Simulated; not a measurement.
## 5 guesses for Sn2GeO2 and where they end

Level of theory: DFT PBE, scalar-relativistic, plane waves, PAW. Settings: cutoff 420 eV, Γ-centred meshes spaced at most about 0.3 Å⁻¹, and about 0.25 Å⁻¹ or finer for metals (2π included), Gaussian smearing. No spin polarisation in the final relaxations.

Each guess was relaxed in cell and atoms at zero pressure, within the symmetry of its start. All energies are static (0 K, no zero-point motion). Coordination counts O atoms around Ge and Sn (those within 1.25 times the shortest such distance or 1.15 times the sum of covalent radii, 1.27 where that leaves under three; a plus sign parts nearer from farther groups; the shortest distance is added where it exceeds 1.18 times the sum of covalent radii; a slash parts the counts of unlike sites).

```tsv
guess	made from	start group	V start (Å³/atom)	end group	V end (Å³/atom)	coordination at the end	gap on mesh (eV)	E over the lowest end (meV/atom)
1	HoGe2Rh2 type	I4/mmm	17.9	I4/mmm	17.7	Sn 4, Ge 8 from 3.7 Å	0	0
2	random cell	P-6m2	21.9	P-6m2	21.7	Sn 6 from 2.9 Å/6 from 3.4 Å, Ge 6 from 2.9 Å	0	1004
3	random cell	Cmmm	19.8	Cmmm	17.7	Sn 1+2, Ge 4 from 2.4 Å	0	177
4	Sm2SO2 type	P-3m1	16.9	?	?	?	?	?
5	random cell	P-6m2	19.7	P-6m2	19.0	Sn 3, Ge 2	0	67
```

Guess 4 as it starts:

```cif
data_structure
_symmetry_space_group_name_H-M 'P-3m1'
_symmetry_Int_Tables_number 164
_cell_length_a 3.8416
_cell_length_b 3.8416
_cell_length_c 6.6307
_cell_angle_alpha 90.000
_cell_angle_beta 90.000
_cell_angle_gamma 120.000
_cell_volume 84.75
loop_
_atom_site_label
_atom_site_type_symbol
_atom_site_symmetry_multiplicity
_atom_site_Wyckoff_symbol
_atom_site_fract_x
_atom_site_fract_y
_atom_site_fract_z
_atom_site_occupancy
Sn1 Sn 2 d 0.66667 0.33333 0.28030 1
Ge1 Ge 1 a 0.00000 0.00000 0.00000 1
O1 O 2 d 0.66667 0.33333 0.62700 1
```

Question: Predict the end of this guess and its energy over the lowest end.

Answer: It ends in space group P-3m1 (No. 164), with a = 3.867 Å, c = 6.761 Å, 17.5 Å³/atom and no gap. It lies 82 meV/atom over the lowest end, above guess 5 and below guess 3. The shortest distance is 2.15 Å (Sn–O) in this end and 2.22 Å (Sn–O) in the lowest (guess 1).

```cif
data_structure
_symmetry_space_group_name_H-M 'P-3m1'
_symmetry_Int_Tables_number 164
_cell_length_a 3.8666
_cell_length_b 3.8666
_cell_length_c 6.7612
_cell_angle_alpha 90.000
_cell_angle_beta 90.000
_cell_angle_gamma 120.000
_cell_volume 87.54
loop_
_atom_site_label
_atom_site_type_symbol
_atom_site_symmetry_multiplicity
_atom_site_Wyckoff_symbol
_atom_site_fract_x
_atom_site_fract_y
_atom_site_fract_z
_atom_site_occupancy
Sn1 Sn 2 d 0.66667 0.33333 0.29042 1
Ge1 Ge 1 a 0.00000 0.00000 0.00000 1
O1 O 2 d 0.66667 0.33333 0.60825 1
```

Formation energies are uncorrected and refer to the elements' standard structures at the same level (O₂ as a molecule). The references include grey tin.

Question: Is the lowest end bound against the elements?

Answer: Yes: its formation energy is −0.72 eV/atom. It lies below the elements, which doesn't yet make it stable against other compounds or structures.

For metals, differences of a few meV/atom aren't resolved. Weakly bound directions are ill-defined at this level, which has no dispersion term (I4/mmm, P-6m2 at 19.0 Å³/atom), and this can change margins and order among such cells. Cells relaxed within their symmetry can be saddle points. A lower structure may well exist outside this small set. Some structure types and database cells were kept out of the candidates from the start, so a known form may be missing.

Time and hardware: 5 of the runs behind this (PBE cell relaxation; inputs of 5 atoms) needed 1.8 to 5.9 min of wall time each (median 3.5 min), on one thread of Arm Neoverse V1. Launch command: `dft run input.yaml --threads 1 --pin off --max-ram 2560MiB --backend cpu --events-out ev --progress --plain --runs-dir out`. The hosts were shared with other jobs. The program was a development build.
